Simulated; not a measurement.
Set up this calculation, as the native input.

```yaml
Task: band structure
Functional: r2SCANh
Potentials_or_basis: built-in PAW
Cutoff: "500 eV (not typed: the program's choice for these potentials)"
k_mesh: 5 × 5 × 4
Occupations: fermi-dirac, width 0.05 eV
Spin: no spin polarisation
Path: "[[\"G\", \"X\", \"M\", \"G\", \"Z\", \"R\", \"A\", \"Z\"], [\"X\", \"R\"], [\"M\", \"A\"]]"
Points_for_each_segment_of_the_path: 4
```

The system is GaF.

```xyz
2
Lattice="2.8877 0.0000 0.0000 0.0000 2.8877 0.0000 0.0000 0.0000 3.9161" Properties=species:S:1:pos:R:3 pbc="T T T"
Ga    0.0000    0.0000    0.0000
F     1.4438    1.4438    1.9581
```

The cell was built by a generator and needn't be a form met in nature.

These files were run (other wordings do the same):

input

```
crystal:
  lattice:
    - [2.8876551, 0.0, 0.0]
    - [0.0, 2.8876551, 0.0]
    - [0.0, 0.0, 3.9161309]
  atoms:
    - { symbol: Ga, position: [0.0, 0.0, 0.0] }
    - { symbol: F, position: [0.5, 0.5, 0.5] }
hamiltonian:
  xc: r2scanh
  pseudopotentials: { kind: paw }
kpoints:
  mp_grid: { grid: [5, 5, 4] }
  band_path:
    path:
      - [[0.0, 0.0, 0.0], [0.0, 0.5, 0.0], [0.5, 0.5, 0.0], [0.0, 0.0, 0.0], [0.0, 0.0, 0.5], [0.0, 0.5, 0.5], [0.5, 0.5, 0.5], [0.0, 0.0, 0.5]]
      - [[0.0, 0.5, 0.0], [0.0, 0.5, 0.5]]
      - [[0.5, 0.5, 0.0], [0.5, 0.5, 0.5]]
    npoints: 4
scf:
  occupations: { method: fermi_dirac, width: 0.05 }
  n_extra_bands: 6
output:
  forces: true
  stress: true
  eigenvalues: true
  fatbands: false
```

Results of the run:

```
Pressure                : -6.8 GPa
Band gap along the path : none (metal or under the smearing width)
```

Caveat: the k mesh is coarse (spacing up to 0.44 Å⁻¹), so the values aren't converged, least of all with exact exchange; the PAW data sets come from PBE, with cores solved anew for the run's functional, which leaves a small shift of forces and pressure; the thresholds are loose for stress.

Run time: 22 s on 1 × NVIDIA H100 80GB HBM3 with 2 threads of AMD EPYC 7R13 Processor (Zen 3), with other jobs on the host, peak memory 1.9 GiB.
